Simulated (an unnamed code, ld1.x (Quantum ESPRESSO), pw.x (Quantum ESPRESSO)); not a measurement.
## Equation-of-state test of one TM potential (scandium (Sc))

scandium (Sc), norm-conserving Troullier–Martins (Kleinman–Bylander form), made with ld1.x (Quantum ESPRESSO) 7.5 (PBEsol, scalar-relativistic). Core [Ar], reference 3d1 4s2 4p0. Waves: 4p (bound, empty): rc 2.70 bohr; 3d (bound): rc 2.95 bohr; 4s (bound): rc 3.15 bohr. Local part: the s channel. Core correction: none.

Atomic tests: cutoffs needed: 25 Ry and 30 Ry (the cutoffs (Ry, on a coarse ladder) from which the occupation-weighted sum of valence levels, in a spherical-Bessel basis at the reference potential, stays within 10 and 1 mRy of its value at 400 Ry); ghost test: no extra level below or beside the all-electron valence levels (p, d, s, f tested) (spherical-Bessel basis up to 400 Ry, 20 bohr box); configuration tests: 1 of 7 tests not solved or not reliable.

Crystal test: bcc Sc in pw.x 7.5, no spin, 13³ k-points, Fermi–Dirac smearing 0.01 Ry, cutoffs 40/160 Ry. The reference is all-electron LAPW (unnamed code) with the same functional, mesh and smearing; V0 and B0 come from Birch–Murnaghan fits to the pressures at five volumes. Errors are pseudo minus all-electron; Δ is the rms difference of the E(V) curves that follow from these fits, minima aligned, over ±6 % about the mean V0. Mesh and smearing are coarse, so the numbers serve the comparison and aren't converged zero-temperature values; the lattice is a test structure that the element need not adopt.

```
V (Å³/atom)  P all-electron (GPa)  P pseudo (GPa)
     22.786                  3.09            6.79
     23.385                  1.49            5.01
     23.985                  0.05            3.40
     24.585                 -1.25            1.94
     25.184                 -2.42            0.61
```

All-electron: a0 = 3.635 Å (V0 = 24.01 Å³/atom), B0 = 54.6 GPa.

Pseudopotential: mean pressure error (GPa): +3.36. The pressure does not cross zero within the volumes sampled, so no fit is given. The largest radius (3.15 bohr) exceeds half the bond length (2.97 bohr), so the spheres overlap, which is one possible source of error among others. This is a poor potential for the solid. Atomic configuration tests: 1 of 7 tests not solved or not reliable.

**Question.** At the middle volume, how do free energy and pressure move when the wave cutoff is lowered (ecutrho kept at four times it)?

**Answer.**

```json
{"cutoff (Ry)": "18", "shift of F (meV/atom)": "+1074.6", "shift of P (GPa)": "-20.49"}
{"cutoff (Ry)": "24", "shift of F (meV/atom)": "+133.4", "shift of P (GPa)": "-5.32"}
{"cutoff (Ry)": "32", "shift of F (meV/atom)": "+3.0", "shift of P (GPa)": "-0.21"}
```

Input at the middle volume:

```
&control
  calculation='scf', prefix='x', pseudo_dir='./', outdir='./tmp', tstress=.true., disk_io='low'
/
&system
  ibrav=0, nat=1, ntyp=1, ecutwfc=40, ecutrho=160, nbnd=8,
  occupations='smearing', smearing='fd', degauss=0.01
/
&electrons
  conv_thr=1e-09, mixing_beta=0.4, electron_maxstep=70
/
ATOMIC_SPECIES
Sc 1.0 Sc.UPF
CELL_PARAMETERS angstrom
  -1.81674195 1.81674195 1.81674195
  1.81674195 -1.81674195 1.81674195
  1.81674195 1.81674195 -1.81674195
ATOMIC_POSITIONS crystal
Sc 0.0000 0.0000 0.0000
K_POINTS automatic
13 13 13 0 0 0
```

```bash
pw.x < Sc.scf.in > Sc.scf.out
```

Lines of the output:

```
Message from routine setup:
     using ibrav=0 with symmetry is DISCOURAGED, use correct ibrav instead
     lattice parameter (alat)  =       5.9464  a.u.
     unit-cell volume          =     161.8588 (a.u.)^3
     number of electrons       =         3.00
     number of Kohn-Sham states=            8
     kinetic-energy cutoff     =      40.0000  Ry
     charge density cutoff     =     160.0000  Ry
     scf convergence threshold =      1.0E-09
     Exchange-correlation= PBESOL
     number of k points=    84  Fermi-Dirac smearing, width (Ry)=  0.0100
     iteration #  1     ecut=    40.00 Ry     beta= 0.40
     total energy              =      -3.48835297 Ry
     estimated scf accuracy    <       0.00402811 Ry
     iteration #  2     ecut=    40.00 Ry     beta= 0.40
     total energy              =      -3.48880959 Ry
     estimated scf accuracy    <       0.00111895 Ry
     iteration #  3     ecut=    40.00 Ry     beta= 0.40
     total energy              =      -3.48910944 Ry
     estimated scf accuracy    <       0.00008866 Ry
     iteration #  4     ecut=    40.00 Ry     beta= 0.40
     c_bands:  1 eigenvalues not converged
     total energy              =      -3.48921105 Ry
     estimated scf accuracy    <       0.00000716 Ry
     iteration #  5     ecut=    40.00 Ry     beta= 0.40
     total energy              =      -3.48921468 Ry
     estimated scf accuracy    <       0.00000623 Ry
     iteration #  6     ecut=    40.00 Ry     beta= 0.40
     total energy              =      -3.48922131 Ry
     estimated scf accuracy    <          7.8E-09 Ry
     iteration #  7     ecut=    40.00 Ry     beta= 0.40
     total energy              =      -3.48922143 Ry
     estimated scf accuracy    <          8.4E-09 Ry
     iteration #  8     ecut=    40.00 Ry     beta= 0.40
     total energy              =      -3.48922142 Ry
     estimated scf accuracy    <       0.00000001 Ry
     iteration #  9     ecut=    40.00 Ry     beta= 0.40
     the Fermi energy is     5.3910 ev
!    total energy              =      -3.48922144 Ry
     estimated scf accuracy    <          2.3E-12 Ry
     smearing contrib. (-TS)   =      -0.00948091 Ry
     The total energy is F=E-TS. E is the sum of the following terms:
     one-electron contribution =       2.71600752 Ry
     hartree contribution      =       0.02550733 Ry
     xc contribution           =      -1.45112419 Ry
     ewald contribution        =      -4.77013119 Ry
     convergence has been achieved in   9 iterations
          total   stress  (Ry/bohr**3)                   (kbar)     P=       34.02
```

The run at the middle volume (84 k-points, 9 iterations) took about 5 s on one core of a shared host (Intel(R) Xeon(R) Platinum 8559C, 192 threads, 1488 GiB, load 90).
